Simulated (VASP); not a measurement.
# Si: energy and pressure at two fixed cells, by functional and dispersion

Si, R-3m (no. 166), 2 atoms in the cell.

The cell is changed on purpose: last atom moved by 0.05 Å along a1+a2+a3.

| Functional | Dispersion | Pressure on the cell in POSCAR.step2 (GPa) | Gap of the cell in POSCAR.step2 on the mesh (eV) |
|---|---|---|---|
| PBE, VDW_S6 = 0.5 | D2 | -0.5 | 0.37 |
| PBE, VDW_S6 = 0.75 | D2 | -1.5 | 0.37 |
| PBE, VDW_S6 = 1.0 | D2 | -2.5 | 0.37 |
| PBE, VDW_S6 = 1.2 | D2 | -3.3 | 0.37 |
| PBE, VDW_SR = 0.76 | MBD | -1.1 | 0.37 |
| PBE, VDW_SR = 0.83 | MBD | -0.5 | 0.37 |
| PBE, VDW_SR = 0.95 | MBD | 0.3 | 0.37 |
| PBE, VDW_SR = 1.1 | MBD | 0.7 | 0.37 |
| r2SCAN+rVV10, BPARAM = 6.3 | in the functional | -1.2 | 0.47 |
| r2SCAN+rVV10, BPARAM = 9.0 | in the functional | -0.7 | 0.51 |
| r2SCAN+rVV10, BPARAM = 11.95 | in the functional | -0.5 | 0.52 |
| r2SCAN+rVV10, BPARAM = 15.7 | in the functional | -0.4 | 0.54 |
| r2SCAN+rVV10, BPARAM = 20.0 | in the functional | -0.3 | 0.54 |

## Input of the first row

INCAR:
```
SYSTEM = Si
PREC = Accurate
ENCUT = 520
EDIFF = 1E-7
ISMEAR = 0
SIGMA = 0.02
LREAL = .False.
LASPH = .True.
GGA_COMPAT = .False.
ALGO = Normal
NELM = 150
ISIF = 2
LWAVE = .False.
LCHARG = .False.
GGA = PE
IVDW = 1
VDW_S6 = 0.5
NBANDS = 11
KPAR = 2
```

KPOINTS:
```
k-points
0
Gamma
  6 6 6
```

POSCAR.step1:
```
Si
1.0
    0.0000000000      2.7488019609      2.7488019609
    2.7488019609      0.0000000000      2.7488019609
    2.7488019609      2.7488019609      0.0000000000
Si
2
Direct
    0.5000000000      0.5000000000      0.5000000000
    0.7500000000      0.7500000000      0.7500000000
```

POSCAR.step2:
```
Si
1.0
    0.0000000000      2.7218511865      2.7218511865
    2.7218511865      0.0000000000      2.7218511865
    2.7218511865      2.7218511865      0.0000000000
Si
2
Direct
    0.5000000000      0.5000000000      0.5000000000
    0.7553029200      0.7553029200      0.7553029200
```

Commands (each step's output is kept before the next begins):
```
cat potpaw_PBE.64/Si/POTCAR > POTCAR
cp POSCAR.step1 POSCAR
mpirun -np 2 vasp_std > vasp.out
rm WAVECAR CHG
cp POSCAR.step2 POSCAR
mpirun -np 2 vasp_std > vasp.out
```

Changes of the last row against the first:
```
(all steps)
- GGA = PE
- IVDW = 1
- VDW_S6 = 0.5
+ METAGGA = R2SCAN
+ LUSE_VDW = True
+ BPARAM = 20.0
+ LMIXTAU = True
```

VASP 6.6.1 took 10 s on 2 cores (Intel Xeon 6975P-C (Granite Rapids)), a shared host.
